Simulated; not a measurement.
**Relaxing RbH**

Method: DFT PBE, scalar-relativistic, plane waves, PAW. Cutoff 420 eV, Γ-centred k mesh, Gaussian smearing, no spin polarisation in the final step.

The start puts RbH on the sites of a reported ZrSi cell (Cmcm, No. 63), with Rb in place of Zr, H in place of Si, at a guessed volume.

```
Rb H
1.0
     2.22106   -5.85182    0.00000
     2.22106    5.85182    0.00000
     0.00000    0.00000    4.42324
Rb H
2 2
Direct
  0.35440 0.64560 0.75000
  0.64560 0.35440 0.25000
  0.07760 0.92240 0.75000
  0.92240 0.07760 0.25000
```

Cell and atoms relax at zero pressure; the relaxation can't lower the symmetry of the start. After a coarse first stage the cell is made exact in the group found at 0.06 Å.

Energies over the elements count from the elements' standard structures at the same level (H₂ as a molecule), with no empirical corrections.

(1) What does it relax into?

(2) What are its volume, energy, density and gap?

## Answers

(1) It keeps Cmcm (No. 63). Conventional cell: a = 3.931 Å, b = 12.117 Å, c = 4.490 Å. Around Rb lie 5 H at 2.97–2.98 Å; H is coordinated by 5 Rb at 2.97–2.98 Å.

Space group Cmcm (No. 63). a = 3.931 Å, b = 12.117 Å, c = 4.490 Å, α = 90.00°, β = 90.00°, γ = 90.00°
```csv
atom,site,symmetry,x,y,z
Rb,4c,m2m,0.0000,0.6264,0.7500
H,4c,m2m,0.0000,0.8719,0.7500
```

(2) The volume per atom is 26.74 Å³ and the density is 2.69 g/cm³. The energy over the elements is -0.110 eV/atom and the gap on the 6×6×6 mesh is 2.66 eV.

The final run used a 6×6×6 mesh on its 4-atom cell and 0.02 eV smearing. A structure relaxed within its symmetry needn't be a true minimum.

Cost: 4 runs of about 0.98 core-minutes in all, on Arm Neoverse V2 (shared hosts).